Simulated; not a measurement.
Input and command of a calculation (plane waves; scalar-relativistic PAW potentials unless the input names others):

```yaml
crystal:
  lattice:
    - [4.681626291, 0.0, 0.0]
    - [-2.3408131455, 4.054407299, 0.0]
    - [0.0, 0.0, 8.284442409]
  atoms:
    - { symbol: Nb, position: [0.0, 0.0, 0.25] }
    - { symbol: Nb, position: [0.0, 0.0, 0.75] }
    - { symbol: Nb, position: [0.3333333333, 0.6666666667, 0.5808483498] }
    - { symbol: Nb, position: [0.6666666667, 0.3333333333, 0.0808483498] }
    - { symbol: Nb, position: [0.3333333333, 0.6666666667, 0.9191516502] }
    - { symbol: Nb, position: [0.6666666667, 0.3333333333, 0.4191516502] }
    - { symbol: Cd, position: [0.3333333333, 0.6666666667, 0.25] }
    - { symbol: Cd, position: [0.6666666667, 0.3333333333, 0.75] }
kpoints:
  mp_grid: { grid: [12, 12, 6] }
hamiltonian:
  xc: revpbe
scf:
  occupations: { method: gaussian, width: 0.1 }
output:
  forces: true
  eigenvalues: true
  stress: true
```

```bash
dft run input.yaml --threads 1 --pin off --max-ram 2560MiB --backend cpu --events-out ev --progress --plain --runs-dir out
```

Abridged log:
```
Pseudopotentials: kind: paw
Pseudopotential: Nb, paw, valence charge 13, recommended cutoff 420 eV (normal)
Pseudopotential: Cd, paw, valence charge 20, recommended cutoff 420 eV (normal)
Functional definition: revPBE
Crystal: 8 atoms, lattice volume = 157.249 Å³
Basis set: ecut = 420 eV, 3069 PW (Γ), exchange–correlation on 64×64×120 points (8 copies of the dense FFT grid, shifted against one another)
Bands: 71, of which v1, the nominal top of the filled ones, is band 59 counted from 1 (58 counted from 0)
Symmetry: 24 space group operations
Space group: P63/mmc (ITA 194), of the structure as read, at distance tolerance 5.4e-5 Å
k-points: 76 of 864
Initial density: superposition of atomic densities (neutral atoms: chi_scale 0, normalization atom), corrected by the library's trained network
Initial wavefunctions: pseudopotential atomic-orbital guess
Functional: x = revpbe(κ = 1.245, μ = 0.21951497), c = pbe(β = 0.06672455)
SCF iter   1: F=—  HF=-43859.443251 eV  |F-HF|=—  |Δ(HF+E_count)|=         —  Δρ=4.44e-3  dr2=2.41e-2  ethr=1.77e-3  ⟨swp⟩=4.8  Hψ=17086  notcnv=0  defer=5
SCF iter   2: F=—  HF=-43859.444469 eV  |F-HF|=—  |Δ(HF+E_count)|=   1.22e-3  Δρ=2.46e-3  dr2=6.78e-3  ethr=2.04e-5  ⟨swp⟩=2.0  Hψ=7138  notcnv=0  defer=5
SCF iter   3: F=—  HF=-43859.444765 eV  |F-HF|=—  |Δ(HF+E_count)|=   2.95e-4  Δρ=5.24e-4  dr2=3.18e-4  ethr=5.75e-6  ⟨swp⟩=2.0  Hψ=6021  notcnv=0  defer=5
SCF iter   4: F=—  HF=-43859.444780 eV  |F-HF|=—  |Δ(HF+E_count)|=   1.52e-5  Δρ=1.54e-4  dr2=3.18e-5  ethr=2.69e-7  ⟨swp⟩=2.7  Hψ=9316  notcnv=0  defer=5
SCF iter   5: F=—  HF=-43859.444803 eV  |F-HF|=—  |Δ(HF+E_count)|=   2.33e-5  Δρ=3.02e-5  dr2=1.10e-6  ethr=2.70e-8  ⟨swp⟩=2.1  Hψ=6071  notcnv=0  defer=5
SCF iter   6: F=-43859.444803 eV  HF=-43859.444803 eV  |F-HF|=3.52e-8  |Δ(HF+E_count)|=   1.46e-7  Δρ=6.63e-6  dr2=8.50e-8  ethr=8.47e-11  ⟨swp⟩=8.0  Hψ=19825  notcnv=0
SCF 1 converged in 6 iterations: F = -43859.444803 eV  dr2 = 8.50e-8
SCF converged after 6 iterations
Free energy (F): -43859.444803 eV
Harris-Foulkes:  -43859.444803 eV  (|F-HF|=3.52e-8)
Internal energy: -43859.400615 eV  (E = F + TS)
E sigma→0 (E₀):  -43859.422709 eV
Entropy (-TS):   -0.044188 eV (-5.523 meV/atom)
Fermi energy:    16.082674 eV
--- Forces (eV/Å), atoms counted from 1 ---
  atom   1  Nb     0.00000000     0.00000000     0.00000000
  atom   2  Nb     0.00000000     0.00000000     0.00000000
  atom   3  Nb     0.00000000     0.00000000    -0.00581393
  atom   4  Nb     0.00000000     0.00000000    -0.00581393
  atom   5  Nb     0.00000000     0.00000000     0.00581393
  atom   6  Nb     0.00000000     0.00000000     0.00581393
  atom   7  Cd     0.00000000     0.00000000     0.00000000
  atom   8  Cd     0.00000000     0.00000000     0.00000000
--- Stress (GPa, compression-positive) ---
        2.046057       0.000000       0.000000
        0.000000       2.046057       0.000000
        0.000000       0.000000       1.958473
  P = ⅓ Tr σ = 2.0169 GPa (20.169 kbar)
```

Apart from outputs, empty bands and the relaxation, which only the reference makes, the input differs from a reference run on usual settings in hamiltonian.xc: "pbe" → "revpbe"; basis.ecutwfc: 420 → not typed. The reference, at the same geometry, ended its own course with pressure 0.01 GPa, largest force 0.001 eV/Å, no gap on the mesh. This run converged in 6 SCF iterations with a total energy on another zero, pressure 2.02 GPa, largest force 0.006 eV/Å, no gap on the mesh.

The run took 41 s on 1 thread of Arm Neoverse V1, on a shared host, peak memory 0.79 GiB.